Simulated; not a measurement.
The elements of this relaxed trial crystal are hidden behind letters.

```
lattice vectors (Å)
   5.4755    0.0000    0.0000
   0.0000    5.4755    0.0000
   0.0000    0.0000    5.4755
fractional positions
X 0.2500 0.2500 0.7500
X 0.7500 0.2500 0.2500
X 0.2500 0.7500 0.2500
X 0.7500 0.7500 0.7500
Z 0.0000 0.0000 0.0000
Z 0.5000 0.5000 0.5000
```

All numbers below come from DFT PBE, scalar-relativistic, plane waves, PAW. The final run on the 6-atom cell used 420 eV, a Γ-centred 8×8×8 mesh, 0.10 eV smearing and no spin polarisation.

* Space group: Pn-3m (No. 224)
* Conventional cell: a = 5.476 Å
* Volume per atom: 27.36 Å³
* Density: 4.34 g/cm³
* Formation energy: −0.02 eV/atom
* Gap on the 8×8×8 mesh of the 6-atom cell: 0 eV (a metal)

Energies are uncorrected and count from the elements' standard states at the same level.

Task: X is a d-block element of period 5 and Z is a p-block element of period 3. Which elements are they?

Result: X = Zr, Z = S, so the formula is Zr2S, here in the cuprite type. Density times volume gives a mean mass of 4.34 × 27.36/1.6605 = 71.5 u per atom, and this set has 71.5 u. Among the elements that the hints allow, noble gases aside, only these give it. Zr has 2 S at 2.37 Å and 12 Zr at 3.87 Å; around S lie 4 Zr at 2.37 Å.

The cell is a metal run without spin; a magnetic state may lie lower. Symmetry constrained the relaxation, so the result can be a saddle point. Another cell of Zr2S relaxed alike, in P-3m1, lies 1.08 eV/atom lower, so this cell isn't the stable form at this level.

Wall-clock times, where recorded: PBE single point (2 runs, 6 atoms), 3.4 to 19 s each; PBE cell relaxation (3 runs, 3 to 6 atoms), 19 s to 1.9 min each. They ran on one thread of Arm Neoverse V2. Launch command: `dft run input.yaml --threads 1 --pin off --max-ram 2560MiB --backend cpu --events-out ev --progress --plain --runs-dir out`. The times give a sense of scale, and aren't a controlled comparison. The hosts were shared, so the times are rough. The program was a development build.
